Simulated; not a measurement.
## Structure search for Sn₃GeSe

These are results of DFT PBE, scalar-relativistic, plane waves, PAW, not measurements. All cells share a 420 eV cutoff and Γ-centred k meshes spaced at most about 0.3 Å⁻¹ (about 0.25 or finer for metals, 2π included). No spin polarisation.

Energies over the elements count from the elements' standard structures at the same level, with no fitted energy shifts. The references include grey tin.

These are static total energies at zero pressure. Larger cells and other orderings weren't all tried, so the list isn't exhaustive. The zero gap of P4mm, P6_3/mmc, R3m, Pm-3m at 31.7 Å³/atom, Pm-3m at 33.5 Å³/atom may come from the functional, which often closes small gaps. The reference form of Se is held partly by dispersion forces, which this level lacks.

Invented guesses were relaxed alike, and ends that match in structure were merged. ΔE counts from the first row. Coordination counts Ge or Sn atoms around Se (for each partner element, those within 1.25 times its shortest distance or 1.15 times the sum of covalent radii, where it is the nearest in units of that sum or under 1.3; a plus sign parts groups by distance over the sum of covalent radii; the shortest distance is added where it exceeds 1.18 times the sum of covalent radii). The ends were matched against large subsets of the Crystallography Open Database and the Materials Project, so a missing match doesn't prove that a structure is unreported.

| # | reached from | type and space group | atoms | Å³/atom | coordination | ΔE (meV/atom) | gap on mesh (eV) | in databases |
| --- | --- | --- | --- | --- | --- | --- | --- | --- |
| 1 | random cell | P4mm (No. 99) | 5 | 30.2 | Se 1+8 | 0 | 0.00 | no match |
| 2 | TmGaO3 type (P6_3/mmc) | P6_3/mmc (No. 194) | 10 | 32.6 | Se 6 | 100 | 0.00 | no match |
| 3 | CsGeI3 type (R3m) | R3m (No. 160) | 5 | 34.3 | Se 6 | 116 | 0.00 | no match |
| 4 | MgNi3C type (Pm-3m) | antiperovskite, Pm-3m (No. 221) | 5 | 31.7 | Se 12 from 3.8 Å | 406 | 0.00 | no match |
| 5 | Pr3InN type (Pm-3m) | antiperovskite, Pm-3m (No. 221) | 5 | 33.5 | Se 6 | 450 | 0.00 | no match |

The lowest: Space group P4mm (No. 99), tetragonal, a = 4.652 Å, c = 6.977 Å. Sn on a site of symmetry 4mm is surrounded by 4 Sn at 3.29 Å and 4 Se at 3.35 Å; Sn on a site of symmetry 2mm has 2 Ge at 2.84 Å and 6 Sn at 3.29 Å; Ge is surrounded by 1 Se at 2.40 Å and 4 Sn at 2.84 Å; around Se lie 1 Ge at 2.40 Å, 4 Sn at 3.35 Å and 4 Sn at 3.75 Å. Its energy over the elements is +0.08 eV/atom. A positive value: parting into the elements would lower its energy. An observed structure of this formula, if there is one, may be missing.

```yaml
crystal:
  lattice:
    - [4.65189, 0.00000, 0.00000]
    - [0.00000, 4.65189, 0.00000]
    - [0.00000, 0.00000, 6.97696]
  atoms:
    - { symbol: Sn, position: [0.00000, 0.00000, 0.96954] }
    - { symbol: Sn, position: [0.50000, 0.00000, 0.63678] }
    - { symbol: Sn, position: [0.00000, 0.50000, 0.63678] }
    - { symbol: Ge, position: [0.50000, 0.50000, 0.40354] }
    - { symbol: Se, position: [0.50000, 0.50000, 0.05906] }
```

The second: Space group P6_3/mmc (No. 194), hexagonal, a = 4.714 Å, c = 16.954 Å. Sn on a site of symmetry 3m is surrounded by 1 Ge at 2.86 Å and 3 Se at 3.05 Å; around Sn on a site of symmetry -6m2 lie 3 Ge at 2.72 Å; around Ge lie 5 Sn at 2.72–2.86 Å; Se has 6 Sn at 3.05 Å. Counting Ge or Sn atoms around Se, the first has Se 1+8 and the second has Se 6. Cells relaxed within their symmetry can be saddle points.

```yaml
crystal:
  lattice:
    - [4.71378, 0.00000, 0.00000]
    - [-2.35689, 4.08225, 0.00000]
    - [0.00000, 0.00000, 16.95369]
  atoms:
    - { symbol: Sn, position: [0.66667, 0.33333, 0.58149] }
    - { symbol: Sn, position: [0.00000, 0.00000, 0.75000] }
    - { symbol: Sn, position: [0.66667, 0.33333, 0.91851] }
    - { symbol: Sn, position: [0.00000, 0.00000, 0.25000] }
    - { symbol: Sn, position: [0.33333, 0.66667, 0.41851] }
    - { symbol: Sn, position: [0.33333, 0.66667, 0.08149] }
    - { symbol: Ge, position: [0.66667, 0.33333, 0.75000] }
    - { symbol: Ge, position: [0.33333, 0.66667, 0.25000] }
    - { symbol: Se, position: [0.00000, 0.00000, 0.50000] }
    - { symbol: Se, position: [0.00000, 0.00000, 0.00000] }
```

Some structure types and database cells were kept out of the candidates from the start, so a known form may be missing.
